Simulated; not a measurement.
Molecular dynamics on a 1×1×1 supercell (4 atoms) of Na3Bi (BiF3 type), relaxed with r2SCAN. Forces come from PBEsol in a PAW code: a Nosé-Hoover thermostat at fixed volume, 600 K, steps of 1.5 fs. Spin polarisation is off, nuclei are classical, and the run is far too short for thermal averages. The structure comes from a prototype and may be hypothetical.

```yaml
crystal:
  lattice:
    - [0.0, 3.8018740006, 3.8018740006]
    - [3.8018740006, 0.0, 3.8018740006]
    - [3.8018740006, 3.8018740006, 0.0]
  atoms:
    - { symbol: Na, position: [0.25, 0.25, 0.25] }
    - { symbol: Na, position: [0.75, 0.75, 0.75] }
    - { symbol: Na, position: [0.5, 0.5, 0.5] }
    - { symbol: Bi, position: [0.0, 0.0, 0.0] }
kpoints:
  mp_grid: { grid: [4, 4, 4] }
hamiltonian:
  xc: pbesol
scf:
  occupations: { method: fermi_dirac, width: 0.052 }
md:
  ensemble: nvt_nose_hoover
  temperature: 600
  timestep: 1.5
  n_steps: 40
  initial_velocities: maxwell_boltzmann
  seed: 2895
```

Run as `dft run input.yaml --threads 4 --pin off --max-ram 3686MiB --backend cpu --events-out ev --progress --plain --runs-dir out`. Wall time 43 s on 4 threads of Arm Neoverse V2, on a shared host; peak host memory 0.45 GiB.

```tsv
step	t (fs)	T (K)	free energy F from step 0 (meV/atom)	kinetic energy (meV/atom)	largest force (eV/Å)
0	0	600	0.0	58.2	0.00
1	1.5	599	0.1	58.1	0.03
2	3	597	0.3	57.8	0.05
3	4.5	592	0.7	57.4	0.08
4	6	587	1.3	56.9	0.10
5	7.5	579	2.0	56.1	0.13
6	9	570	2.9	55.3	0.16
7	10.5	559	3.9	54.2	0.18
8	12	547	5.1	53.1	0.21
9	13.5	534	6.4	51.8	0.24
10	15	519	7.9	50.3	0.27
11	16.5	503	9.4	48.8	0.30
12	18	486	11.1	47.1	0.32
13	19.5	468	12.9	45.3	0.35
14	21	449	14.8	43.5	0.38
15	22.5	429	16.7	41.6	0.41
16	24	408	18.7	39.6	0.44
17	25.5	387	20.8	37.6	0.46
18	27	366	22.9	35.5	0.49
19	28.5	345	25.0	33.4	0.52
20	30	323	27.2	31.3	0.54
21	31.5	302	29.3	29.3	0.57
22	33	281	31.3	27.2	0.59
23	34.5	261	33.4	25.3	0.62
24	36	241	35.4	23.3	0.64
25	37.5	222	37.3	21.5	0.66
26	39	204	39.1	19.7	0.68
27	40.5	187	40.8	18.1	0.70
28	42	171	42.4	16.6	0.72
29	43.5	156	43.9	15.2	0.73
30	45	143	45.2	13.9	0.74
31	46.5	132	46.4	12.8	0.76
32	48	122	47.4	11.9	0.77
33	49.5	114	48.2	11.1	0.78
34	51	108	48.8	10.5	0.78
35	52.5	104	49.3	10.1	0.79
36	54	102	49.6	9.9	0.79
37	55.5	101	49.7	9.8	0.79
38	57	103	49.7	10.0	0.79
39	58.5	106	49.4	10.3	0.79
40	60	111	49.0	10.8	0.79
```

The temperature starts at 600 K, is lowest at step 37 (101 K, 55.5 fs) and ends at 111 K. The thermostat hasn't had time to restore it. The atoms start on their lattice sites with kinetic energy alone, so much of it first passes into potential energy. 

Positions (Å) and forces (eV/Å) at step 40:
```
Na   2.252   1.983   1.845    -0.548  -0.141   0.307
Na   5.815   5.919   5.781    -0.174  -0.427  -0.222
Na   3.973   3.817   3.975     0.096   0.095  -0.115
Bi  -0.070  -0.034  -0.021     0.626   0.473   0.029
```
